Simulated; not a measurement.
The calculation used DFT PBE, scalar-relativistic, plane waves, PAW. Settings: cutoff 420 eV, Γ-centred meshes spaced at most about 0.3 Å⁻¹, and about 0.25 Å⁻¹ or finer for metals (2π included), Gaussian smearing. No spin polarisation.

Temperature and zero-point effects are left out.

Two forms of TaF4 were relaxed alike.

1.

```
CELL_PARAMETERS angstrom
-2.41937 2.41937 2.41937
2.41937 -2.41937 2.41937
2.41937 2.41937 -2.41937
ATOMIC_POSITIONS crystal
Ta 0.00000 0.00000 0.00000
F 0.00000 0.00000 0.50000
F 0.00000 0.50000 0.00000
F 0.50000 0.50000 0.50000
F 0.50000 0.00000 0.00000
```

2.

```
CELL_PARAMETERS angstrom
-2.06012 2.06012 4.53505
2.06012 -2.06012 4.53505
2.06012 2.06012 -4.53505
ATOMIC_POSITIONS crystal
Ta 0.00000 0.00000 0.00000
F 0.79208 0.79208 0.00000
F 0.50000 0.00000 0.50000
F 0.00000 0.50000 0.50000
F 0.20792 0.20792 0.00000
```

Question: Which is lower in energy, and by how much?

Answer: Cell 2 is lower, by 137 meV/atom. Cell 1 has space group Im-3m (No. 229), 11.3 Å³/atom and no gap on its mesh; cell 2 has space group I4/mmm (No. 139), 15.4 Å³/atom and no gap. Counting F atoms around Ta (those within 1.25 times the shortest such distance or 1.15 times the sum of covalent radii; a plus sign parts nearer from farther groups), cell 1 has Ta 8 and cell 2 has Ta 2+4. Both come from invented guesses. The lowest form computed isn't among them: it has space group Pbam (No. 55), 17.3 Å³/atom and lies 8 meV/atom below the best shown.

Weakly bound directions are ill-defined at this level, which has no dispersion term (I4/mmm), and this can change margins and order among such cells. These runs have no spin–orbit coupling, which can matter for Ta. In Im-3m, I4/mmm an odd number of electrons in the primitive cell allows no gap without spin; a larger cell or a magnetic state could open one. A magnetic state wasn't ruled out in cells without spin, among them Im-3m, I4/mmm. Cells relaxed within their symmetry can be saddle points. Some candidate types were left out of the draw beforehand, so a known form may be missing.
